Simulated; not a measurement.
Phonon spectrum of Si₂Ge

These are results of an electronic-structure code, DFT PBE, scalar-relativistic, plane waves, PAW, not measurements. Cutoff 420 eV, 12×12×4 k-points (Γ-centred), fixed occupations. No spin polarisation. Phonons by linear response, acoustic sum rule imposed.

The cell, relaxed at this level:
```
CELL_PARAMETERS angstrom
3.92799 0.00000 0.00000
-1.96400 3.40174 0.00000
0.00000 0.00000 9.61933
ATOMIC_POSITIONS crystal
Si 0.00000 0.00000 0.37745
Si 0.33333 0.66667 0.03946
Si 0.00000 0.00000 0.62255
Si 0.66667 0.33333 0.96054
Ge 0.66667 0.33333 0.70802
Ge 0.33333 0.66667 0.29198
```

It was reached by relaxing an invented guess, and it needn't be the stable form of this composition. The q mesh is coarse, so values between its points are rough.

Force constants from linear response on a 2×2×1 q mesh.

Task: Is the structure dynamically stable on this mesh?

Result: Yes, on this mesh: no mode is imaginary.

Task: Give the frequencies (cm⁻¹; i marks imaginary ones) at the irreducible q points, in fractions of the reciprocal vectors, the Γ row without the LO field.

Result:
| q | star | frequencies |
| --- | --- | --- |
| 0.000 0.000 0.000 | 1 | 0 0 0 76 76 93 93 188 277 330 382 382 402 402 431 462 476 476 |
| 0.000 -0.500 0.000 | 3 | 92 96 108 127 137 140 209 277 300 326 364 366 381 384 398 417 439 453 |

The PBE phonon run behind this took 15 min of wall time on one thread of Intel Xeon 6975P-C (Granite Rapids), with a peak memory of 2.3 GiB. Launch command: `dft run input.yaml --threads 1 --pin off --max-ram 2560MiB --backend cpu --events-out ev --progress --plain --runs-dir out`. The host was shared with other jobs. The program was a development build.
